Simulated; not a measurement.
# InF3: a short molecular-dynamics run

Aim: set InF3 (a distorted structure, 8 atoms, not relaxed) in motion for 60 steps of 0.5 fs under a Langevin thermostat at 300 K, and see how temperature, energy and positions respond.

Program: an electronic-structure code. Level of theory: DFT PBEsol, plane waves, PAW, scalar-relativistic, no spin polarisation. These are calculated values, not measurements.

## (1) The system as given

The cell holds 8 atoms (F6In2): a = 5.479 Å, b = 5.447 Å, c = 5.827 Å, α = 60.68°, β = 116.62°, γ = 122.28°.

Coordinates:

```cif
data_structure
_symmetry_space_group_name_H-M 'P 1'
_symmetry_Int_Tables_number 1
_cell_length_a 5.4794
_cell_length_b 5.4475
_cell_length_c 5.8266
_cell_angle_alpha 60.678
_cell_angle_beta 116.625
_cell_angle_gamma 122.283
_cell_volume 124.02
loop_
_atom_site_label
_atom_site_type_symbol
_atom_site_fract_x
_atom_site_fract_y
_atom_site_fract_z
_atom_site_occupancy
In1 In 0.00973 0.02177 0.96566 1
In2 In 0.49323 0.52504 0.50171 1
F1 F 0.93517 0.84529 0.77128 1
F2 F 0.25795 0.34229 0.74302 1
F3 F 0.59178 0.11469 0.71041 1
F4 F 0.17456 0.24696 0.23937 1
F5 F 0.79311 0.68988 0.24968 1
F6 F 0.36090 0.84353 0.28208 1
```

## (2) The run

Contents of input.yaml:

```yaml
crystal:
  lattice:
    - [5.47745, -0.1005, 0.104739]
    - [-2.825761, 4.657093, 0.036218]
    - [-2.674958, 1.676476, 4.897258]
  atoms:
    - { symbol: In, position: [0.009729, 0.021772, 0.965656] }
    - { symbol: In, position: [0.493226, 0.525042, 0.501714] }
    - { symbol: F, position: [0.935171, 0.845292, 0.771283] }
    - { symbol: F, position: [0.25795, 0.342288, 0.743024] }
    - { symbol: F, position: [0.591775, 0.114691, 0.710409] }
    - { symbol: F, position: [0.174562, 0.24696, 0.239368] }
    - { symbol: F, position: [0.793107, 0.689883, 0.249679] }
    - { symbol: F, position: [0.360904, 0.843529, 0.28208] }
kpoints:
  mp_grid: { grid: [3, 3, 3] }
magnetization:
  spin_polarized: false
scf:
  occupations: { method: fermi_dirac, width: 0.1 }
hamiltonian:
  pseudopotentials: { kind: paw }
  xc: pbesol
basis:
  ecutwfc: 420
md:
  timestep: 0.5
  n_steps: 60
  ensemble: nvt_langevin
  temperature: 300.0
  initial_velocities: maxwell_boltzmann
  seed: 526446
```

Command:

```console
$ dft run input.yaml --threads 2 --pin off --max-ram 2560MiB --backend cpu --events-out ev --progress --plain --runs-dir out
```

The log of the run (excerpt; [...] marks lines left out):

```text
Warning: md: disabling space-group detection — thermal motion breaks the input geometry's symmetry, so no spatial operation reduces the k-mesh or symmetrises the density; time reversal is kept, so that k and −k are solved as one point where they differ and the mesh holds both, and exact [...]
Warning: RAYON_NUM_THREADS=2 ignored (pool sized by the plan → 2); use --threads N
[...]
Pseudopotentials: kind: paw
Pseudopotential: In, paw, valence charge 13, recommended cutoff 420 eV (normal), In.paw
Pseudopotential: F, paw, valence charge 7, recommended cutoff 420 eV (normal), F.paw
Functional definition: PBEsol
[...]
Crystal: 8 atoms, lattice volume = 124.019 Å³
Basis set: ecut = 420 eV, 2425 PW (Γ), exchange–correlation on 80×80×80 points (8 copies of the dense FFT grid, shifted against one another)
Bands: 42, of which v1, the nominal top of the filled ones, is band 34 counted from 1 (33 counted from 0)
Symmetry: 1 space group operations
k-points: 14 of 27 (time reversal used)
[...]
SCF iter   1: F=—  HF=-15851.979082 eV  |F-HF|=—  |Δ(HF+E_count)|=         —  Δρ=1.34e-2  dr2=1.31e-1  ethr=1.77e-3  ⟨swp⟩=5.9  Hψ=2361  notcnv=0  defer=8
[...]
md step     0: t =     0.00 fs  T =   262.5 K  F+E_penalty+E_count = -15851.94350745 eV  E_kin = 0.271446 eV  (10 SCF iters)
[...]
md step     1: t =     0.50 fs  T =   279.7 K  F+E_penalty+E_count = -15851.97755030 eV  E_kin = 0.289215 eV  (6 SCF iters)
[...]
SCF iter   5: F=—  HF=-15852.067393 eV  |F-HF|=—  |Δ(HF+E_count)|=   6.36e-8  Δρ=1.03e-5  dr2=8.90e-8  ethr=4.95e-10  ⟨swp⟩=2.0  Hψ=950  notcnv=0
```

## (3) The output, continued

Output, continued (excerpt; [...] marks lines left out):

```text
SCF iter   6: F=—  HF=-15852.067393 eV  |F-HF|=—  |Δ(HF+E_count)|=   2.61e-9  Δρ=3.55e-6  dr2=1.11e-8  ethr=1.31e-10  ⟨swp⟩=2.0  Hψ=1022  notcnv=0
[...]
md step     2: t =     1.00 fs  T =   352.5 K  F+E_penalty+E_count = -15852.06739262 eV  E_kin = 0.364489 eV  (7 SCF iters)
[...]
md step    16: t =     8.00 fs  T =  2734.4 K  F+E_penalty+E_count = -15855.00476032 eV  E_kin = 2.827619 eV  (4 SCF iters)
[...]
md step    30: t =    15.00 fs  T =  3234.4 K  F+E_penalty+E_count = -15855.74184172 eV  E_kin = 3.344678 eV  (7 SCF iters)
[...]
md step    44: t =    22.00 fs  T =  2522.8 K  F+E_penalty+E_count = -15855.25009182 eV  E_kin = 2.608801 eV  (4 SCF iters)
[...]
md step    58: t =    29.00 fs  T =  1615.5 K  F+E_penalty+E_count = -15854.70479701 eV  E_kin = 1.670597 eV  (4 SCF iters)
md step    59: t =    29.50 fs  T =  1604.1 K  F+E_penalty+E_count = -15854.70904967 eV  E_kin = 1.658746 eV  (4 SCF iters)
[...]
md step    60: t =    30.00 fs  T =  1602.2 K  F+E_penalty+E_count = -15854.71761340 eV  E_kin = 1.656752 eV  (7 SCF iters)
SCF converged after 7 iterations
Free energy (F): -15854.717613 eV
[...]
E sigma→0 (E₀):  -15854.717613 eV
Entropy (-TS):   -0.000000 eV (-0.000 meV/atom)
Fermi energy:    3.231835 eV
[...]
--- Forces (eV/Å), atoms counted from 1 ---
  atom   1  In    -0.59867883     0.51171858    -1.46250226
  atom   2  In    -4.58528275    -2.58727863    -1.16674003
  atom   3  F      1.61608374     4.29167495     3.38402029
  atom   4  F      0.27281791     0.07581782    -0.33433274
  atom   5  F      0.90364292    -1.27649864     0.82881089
  atom   6  F     -0.55661529     0.16429887     0.04809279
  atom   7  F      1.74262966    -0.55873106    -2.14258575
  atom   8  F      1.20538516    -0.62100698     0.84524519
[...]
--- MD trajectory: 60 steps, t = 0.0 → 30.0 fs ---
  final state: T = 1602.2 K   F+E_penalty+E_count = -15854.71761340 eV   E_kin = 1.656752 eV
```

Run time: 2 min. Hardware: 2 threads of Intel Xeon Platinum 8375C at 2.90GHz (Ice Lake), shared host; peak memory 0.47 GiB.

## (4) The trajectory

One step in 4; energies are changes from step 0; msd is the mean square displacement from the start, the centre of mass held:

```
time (fs)  T (K)  potential energy change (meV/atom)  msd F (Å²)  msd In (Å²)
      0.0    262                                 0.0       0.000        0.000
      2.0    614                               -56.3       0.000        0.000
      4.0   1560                              -177.6       0.002        0.000
      6.0   2319                              -297.4       0.005        0.000
      8.0   2734                              -382.7       0.012        0.001
     10.0   3051                              -434.6       0.023        0.002
     12.0   3220                              -462.5       0.037        0.004
     14.0   3280                              -474.0       0.055        0.005
     16.0   3178                              -472.9       0.076        0.008
     18.0   3082                              -461.3       0.100        0.011
     20.0   2830                              -440.6       0.125        0.014
     22.0   2523                              -413.3       0.152        0.018
     24.0   2184                              -384.0       0.178        0.021
     26.0   1887                              -360.0       0.203        0.026
     28.0   1693                              -346.5       0.226        0.030
     30.0   1602                              -346.8       0.246        0.034
```

time (fs), T (K) and a bar:
```
      0.0        262 
      1.5        491 ##
      2.5        839 ######
      4.0       1560 #############
      5.0       1956 #################
      6.5       2449 ######################
      8.0       2734 #########################
      9.0       2924 ###########################
     10.5       3133 #############################
     11.5       3197 ##############################
     13.0       3228 ##############################
     14.5       3191 #############################
     15.5       3242 ##############################
     17.0       3071 ############################
     18.5       3005 ############################
     19.5       2876 ##########################
     21.0       2686 ########################
     22.0       2523 #######################
     23.5       2287 ####################
     25.0       2032 ##################
     26.0       1887 ################
     27.5       1734 ###############
     28.5       1647 ##############
     30.0       1602 #############
```

## (5) Frames from the trajectory

Positions (Å) and forces (eV/Å):

```xyz
8
Lattice="5.477 -0.101 0.105 -2.826 4.657 0.036 -2.675 1.676 4.897" Properties=species:S:1:pos:R:3:forces:R:3 pbc="T T T" time_fs=4.0 T=1560 dE=-1.4207
In   -2.598    1.725    4.740   -6.720    5.664    8.662
In   -0.118    3.236    2.528    5.233   -1.287   -1.380
F     0.703    5.077    3.874    3.616   -9.400   -6.933
F    -1.552    2.806    3.659    0.104    2.961   -0.443
F     1.009    1.688    3.547    0.282    1.099    0.297
F    -0.385    1.530    1.226   -0.186    0.722   -0.166
F     1.701    3.565    1.319   -1.473   -1.091    1.304
F    -1.164    4.370    1.420   -0.855    1.331   -1.341
8
Lattice="5.477 -0.101 0.105 -2.826 4.657 0.036 -2.675 1.676 4.897" Properties=species:S:1:pos:R:3:forces:R:3 pbc="T T T" time_fs=7.5 T=2646 dE=-2.9190
In   -2.612    1.735    4.758   -3.400    1.044    3.725
In   -0.109    3.233    2.528    4.771   -0.555   -1.661
F     0.757    4.971    3.801    0.761   -3.888   -2.521
F    -1.557    2.819    3.641   -0.757    2.030    0.189
F     0.999    1.712    3.551    0.562    0.856    0.449
F    -0.395    1.532    1.244   -0.183    0.709   -0.205
F     1.669    3.573    1.314   -1.205   -1.067    1.013
F    -1.175    4.383    1.384   -0.549    0.871   -0.989
8
Lattice="5.477 -0.101 0.105 -2.826 4.657 0.036 -2.675 1.676 4.897" Properties=species:S:1:pos:R:3:forces:R:3 pbc="T T T" time_fs=11.0 T=3203 dE=-3.6077
In   -2.628    1.745    4.779   -1.606   -0.798    1.146
In   -0.093    3.231    2.526    4.053   -0.023   -1.863
F     0.813    4.849    3.712   -0.571   -1.002   -0.306
F    -1.563    2.842    3.626   -1.470    1.181    0.728
F     0.990    1.741    3.556    0.862    0.495    0.644
F    -0.406    1.540    1.257   -0.205    0.654   -0.243
F     1.632    3.569    1.313   -0.791   -0.960    0.566
F    -1.191    4.396    1.346   -0.271    0.452   -0.672
8
Lattice="5.477 -0.101 0.105 -2.826 4.657 0.036 -2.675 1.676 4.897" Properties=species:S:1:pos:R:3:forces:R:3 pbc="T T T" time_fs=15.0 T=3234 dE=-3.7983
In   -2.651    1.754    4.805   -0.796   -1.048   -0.078
In   -0.072    3.230    2.522    2.582   -0.055   -1.895
F     0.873    4.705    3.614   -0.811    0.676    0.905
F    -1.584    2.880    3.615   -1.702    0.565    0.906
F     0.990    1.779    3.569    1.136    0.004    0.863
F    -0.417    1.554    1.268   -0.264    0.564   -0.248
F     1.582    3.557    1.311   -0.148   -0.788   -0.096
F    -1.214    4.412    1.297    0.003    0.082   -0.357
8
Lattice="5.477 -0.101 0.105 -2.826 4.657 0.036 -2.675 1.676 4.897" Properties=species:S:1:pos:R:3:forces:R:3 pbc="T T T" time_fs=19.0 T=2940 dE=-3.6153
In   -2.677    1.760    4.828   -0.630   -0.679   -0.549
In   -0.051    3.229    2.515    0.305   -0.871   -1.939
F     0.929    4.566    3.531   -0.195    2.143    1.932
F    -1.617    2.923    3.617   -1.376    0.275    0.686
F     0.998    1.823    3.585    1.331   -0.541    1.068
F    -0.429    1.571    1.275   -0.348    0.446   -0.218
F     1.530    3.536    1.304    0.645   -0.589   -0.918
F    -1.237    4.427    1.246    0.268   -0.183   -0.063
8
Lattice="5.477 -0.101 0.105 -2.826 4.657 0.036 -2.675 1.676 4.897" Properties=species:S:1:pos:R:3:forces:R:3 pbc="T T T" time_fs=22.5 T=2449 dE=-3.2473
In   -2.700    1.763    4.849   -0.676   -0.240   -0.875
In   -0.033    3.228    2.507   -2.073   -1.975   -2.062
F     0.974    4.459    3.474    0.794    3.513    2.934
F    -1.654    2.962    3.627   -0.854    0.169    0.336
F     1.009    1.856    3.606    1.387   -0.961    1.168
F    -0.441    1.588    1.280   -0.428    0.361   -0.151
F     1.493    3.516    1.293    1.272   -0.490   -1.601
F    -1.254    4.438    1.197    0.578   -0.378    0.249
8
Lattice="5.477 -0.101 0.105 -2.826 4.657 0.036 -2.675 1.676 4.897" Properties=species:S:1:pos:R:3:forces:R:3 pbc="T T T" time_fs=26.0 T=1887 dE=-2.8802
In   -2.724    1.766    4.867   -0.734    0.143   -1.178
In   -0.018    3.224    2.497   -4.020   -2.773   -1.984
F     1.023    4.378    3.436    1.655    4.473    3.637
F    -1.696    2.997    3.638   -0.302    0.121   -0.017
F     1.025    1.883    3.634    1.293   -1.250    1.141
F    -0.455    1.611    1.275   -0.502    0.266   -0.062
F     1.469    3.491    1.278    1.707   -0.459   -2.096
F    -1.268    4.449    1.148    0.904   -0.522    0.559
8
Lattice="5.477 -0.101 0.105 -2.826 4.657 0.036 -2.675 1.676 4.897" Properties=species:S:1:pos:R:3:forces:R:3 pbc="T T T" time_fs=30.0 T=1602 dE=-2.7741
In   -2.748    1.768    4.885   -0.599    0.512   -1.463
In   -0.005    3.216    2.487   -4.585   -2.587   -1.167
F     1.090    4.325    3.424    1.616    4.292    3.384
F    -1.746    3.037    3.648    0.273    0.076   -0.334
F     1.056    1.897    3.676    0.904   -1.276    0.829
F    -0.477    1.638    1.265   -0.557    0.164    0.048
F     1.453    3.460    1.247    1.743   -0.559   -2.143
F    -1.273    4.463    1.098    1.205   -0.621    0.845
```

## (6) Outcome

| quantity | value |
| --- | --- |
| length | 60 steps of 0.5 fs |
| temperature, first and last step | 262 and 1602 K |
| temperature, second half | mean 2422 K, from 1602 to 3242 K |
| potential energy, second half | -407 meV/atom from the start |
| mean square displacement, second half | F 0.157, In 0.019 Å² |

**Reading.** Against a set 300 K the second half averages 2422 K, going from 3234 to 1602 K over that half; the potential energy of that half lies 407 meV/atom under the start, so the atoms have moved to lower-lying arrangements, and the energy set free heats the cell. The atom that moves most swings out by 1.04 Å (the median distance to the nearest neighbour, bonds to H left out, is 1.87 Å), and none ends a neighbour distance from its start. A run of 30 fs with 8 atoms shows the motion but fixes no equilibrium value. The k-mesh is coarse for this cell.
